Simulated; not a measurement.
These are results of DFT PBE, scalar-relativistic, plane waves, PAW, not measurements. Settings: cutoff 420 eV, Γ-centred meshes spaced at most about 0.3 Å⁻¹, and about 0.25 Å⁻¹ or finer for metals (2π included), Gaussian smearing. Spin is collinear in cells that carry moments; the others ran without spin or lost their moments.

All energies are static (0 K, no zero-point motion).

Two relaxed structures of ZrHCl4:

1. (parallel moments up to 1.0 μB)

```cif
data_structure
_symmetry_space_group_name_H-M 'P4/mmm'
_symmetry_Int_Tables_number 123
_cell_length_a 5.1014
_cell_length_b 5.1014
_cell_length_c 8.7829
_cell_angle_alpha 90.000
_cell_angle_beta 90.000
_cell_angle_gamma 90.000
_cell_volume 228.57
loop_
_atom_site_label
_atom_site_type_symbol
_atom_site_symmetry_multiplicity
_atom_site_Wyckoff_symbol
_atom_site_fract_x
_atom_site_fract_y
_atom_site_fract_z
_atom_site_occupancy
Zr1 Zr 1 a 0.00000 0.00000 0.00000 1
H1 H 1 d 0.50000 0.50000 0.50000 1
Cl1 Cl 2 f 0.50000 0.00000 0.00000 1
Cl2 Cl 2 g 0.00000 0.00000 0.26963 1
```

2. (no moments)

```cif
data_structure
_symmetry_space_group_name_H-M 'P4/mmm'
_symmetry_Int_Tables_number 123
_cell_length_a 4.3693
_cell_length_b 4.3693
_cell_length_c 6.5179
_cell_angle_alpha 90.000
_cell_angle_beta 90.000
_cell_angle_gamma 90.000
_cell_volume 124.43
loop_
_atom_site_label
_atom_site_type_symbol
_atom_site_symmetry_multiplicity
_atom_site_Wyckoff_symbol
_atom_site_fract_x
_atom_site_fract_y
_atom_site_fract_z
_atom_site_occupancy
Zr1 Zr 1 a 0.00000 0.00000 0.00000 1
H1 H 1 d 0.50000 0.50000 0.50000 1
Cl1 Cl 4 i 0.50000 0.00000 0.76741 1
```

Question: Which would you expect to be lower, and how large is the difference?

Answer: Cell 1 is lower, by 259 meV/atom. Cell 1 has space group P4/mmm (No. 123), 38.1 Å³/atom and a gap of 1.26 eV on its mesh; cell 2 has Zr and H ordered on fluorite sites, space group P4/mmm (No. 123), 20.7 Å³/atom and no gap. Counting Cl or H atoms around Zr (for each partner element, those within 1.25 times its shortest distance or 1.15 times the sum of covalent radii, where it is the nearest in units of that sum or under 1.3), cell 1 has Zr 6 and cell 2 has Zr 8. Their magnetic states differ too, which can make part of the margin. Both come from invented guesses.

No dispersion correction is applied, so the spacing and binding between layers, chains or molecules are poorly described (P4/mmm at 38.1 Å³/atom), and this can change margins and order among such cells. Kohn–Sham gaps at this level usually fall short of measured ones. In P4/mmm at 20.7 Å³/atom an odd number of electrons in the primitive cell allows no gap without spin; a larger cell or a magnetic state could open one. H stands nearly free of neighbours here, and without spin polarisation the energy of such atoms comes out too high. With hydrogen, zero-point motion can shift such differences by 10 meV/atom or more. A magnetic state wasn't ruled out in cells without spin, among them P4/mmm at 20.7 Å³/atom. Another magnetic order may lie lower. Cells relaxed within their symmetry can be saddle points.
